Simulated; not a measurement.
input.yaml

```yaml
crystal:
  lattice:
    - [-3.2423220571, 2.6579181469, 2.4007439635]
    - [2.6579181469, -3.2423220571, 2.4007439635]
    - [5.964344233, 5.964344233, -3.4710807954]
  atoms:
    - { symbol: Rb, position: [0.9563079334, 0.0436920666, 1.0] }
    - { symbol: Rb, position: [0.7936920666, 0.2063079334, 0.5] }
hamiltonian:
  xc: lda
  pseudopotentials:
    kind: paw
    paw:
      Rb: "pseudopotentials/Rb.paw"
basis:
  ecutwfc: 420
  fft_grid_basis: typed
kpoints:
  mp_grid: { grid: [14, 14, 7], shift: [0, 0, 0] }
magnetization:
  spin_polarized: false
scf:
  occupations: { method: fermi_dirac, width: 0.1 }
```

Output

```
Warning: the record states the generating functional pbe (its physics header spells it `PBE`), which answers neither for hamiltonian.xc's functional nor for the lda family's — results may be inconsistent (PPs are generated against a specific XC)
Engine: dft, aarch64-unknown-linux-gnu
Pseudopotentials: kind: paw
Pseudopotential: Rb, paw, valence charge 9, recommended cutoff 420 eV (normal) 
Functional definition: SPW92
  exchange = slater_x
  correlation = pw_c
Crystal: 2 atoms, lattice volume = 157.001 Å³
Basis set: ecut = 420 eV, 3033 PW (Γ)
Bands: 13, of which v1, the nominal top of the filled ones, is band 9 counted from 1 (8 counted from 0)
Symmetry: 4 space group operations
Space group: C2/c (ITA 15), of the structure as read, at distance tolerance 5.4e-5 Å
k-points: 372 of 1372
Non-local potential: Rb, projectors of the file, l = 0: 3, l = 1: 2, l = 2: 2
PAW form: soft (Blöchl's): semilocal exchange-correlation on the pseudo side does not see the compensation charge
PAW frozen core: Rb, regenerated for the run's functional, and the local potential with it (the file was generated under x = pbe(κ = 0.804, μ = 0.2195149727645171), c = pbe(β = 0.06672455060314922))
PAW one-centre angular grid: Rb, 110 points (default); XC on 64 Gauss nodes
Initial density: superposition of atomic densities (neutral atoms: chi_scale 0, normalization atom), corrected by the library's trained network
Initial wavefunctions: pseudopotential atomic-orbital guess
Functional: x = slater, c = lda
SCF iter   1: F=—  HF=-6341.544124 eV  |F-HF|=—  |Δ(HF+E_count)|=         —  Δρ=2.73e-3  dr2=4.60e-3  ethr=1.77e-3  ⟨swp⟩=7.3  Hψ=32055  notcnv=0
SCF iter   2: F=—  HF=-6341.543512 eV  |F-HF|=—  |Δ(HF+E_count)|=   6.12e-4  Δρ=1.41e-3  dr2=1.31e-3  ethr=2.56e-5  ⟨swp⟩=1.9  Hψ=9795  notcnv=0
SCF iter   3: F=—  HF=-6341.543471 eV  |F-HF|=—  |Δ(HF+E_count)|=   4.10e-5  Δρ=1.69e-4  dr2=6.52e-5  ethr=7.29e-6  ⟨swp⟩=2.5  Hψ=8362  notcnv=0
SCF iter   4: F=—  HF=-6341.543490 eV  |F-HF|=—  |Δ(HF+E_count)|=   1.95e-5  Δρ=9.04e-5  dr2=1.44e-5  ethr=3.62e-7  ⟨swp⟩=2.0  Hψ=8196  notcnv=0
SCF iter   5: F=—  HF=-6341.543493 eV  |F-HF|=—  |Δ(HF+E_count)|=   2.85e-6  Δρ=4.22e-5  dr2=4.35e-6  ethr=7.99e-8  ⟨swp⟩=1.5  Hψ=5155  notcnv=0
SCF iter   6: F=—  HF=-6341.543493 eV  |F-HF|=—  |Δ(HF+E_count)|=   3.43e-7  Δρ=7.81e-6  dr2=2.56e-7  ethr=2.42e-8  ⟨swp⟩=2.5  Hψ=7508  notcnv=0
SCF iter   7: F=-6341.543493 eV  HF=-6341.543493 eV  |F-HF|=5.91e-9  |Δ(HF+E_count)|=   4.52e-9  Δρ=1.61e-6  dr2=6.32e-9  ethr=5.56e-10  ⟨swp⟩=2.3  Hψ=9784  notcnv=0
SCF 1 converged in 7 iterations: F = -6341.543493 eV  dr2 = 6.32e-9
SCF converged after 7 iterations
Free energy (F): -6341.543493 eV
Harris-Foulkes:  -6341.543493 eV  (|F-HF|=5.91e-9)
Internal energy: -6341.486488 eV  (E = F + TS)
E sigma→0 (E₀):  -6341.514991 eV
Entropy (-TS):   -0.057005 eV (-28.502 meV/atom)
Fermi energy:    2.366715 eV
--- Per-component energies (eV) ---
  E_band       = -228.467358
  E_kinetic    = 382.337645
  E_local      = -1364.480725  (includes V_loc(G=0)·N_el)
  E_nonlocal   = 356.097835
  E_hartree    = 373.137459
  E_xc         = -255.118456
  E_vxc        = -268.834095  (∫ρ·V_xc dr)
  E_paw        = -5047.328360  (= ΣΔE_a)
  E_vpaw       = -79.862861  (= ΣTr[D̂ρ^β])
  E_aug_tail   = -0.000003  (compensation charges beyond the density's cutoff)
  E_ewald      = -786.674401
  E_core_change = 0.542518  (= ΣΔE_core)
  E_smearing   = -0.057005  (= −TS)
  E_closure    = 0.000000  (closes the sum)
  Σ components = -6341.543493   (vs F -6341.543493, Δ=0.00e0)
```

The run behind this (2 atoms in its input) took 13 s on 2 threads (processor not recorded). The program was a development build.
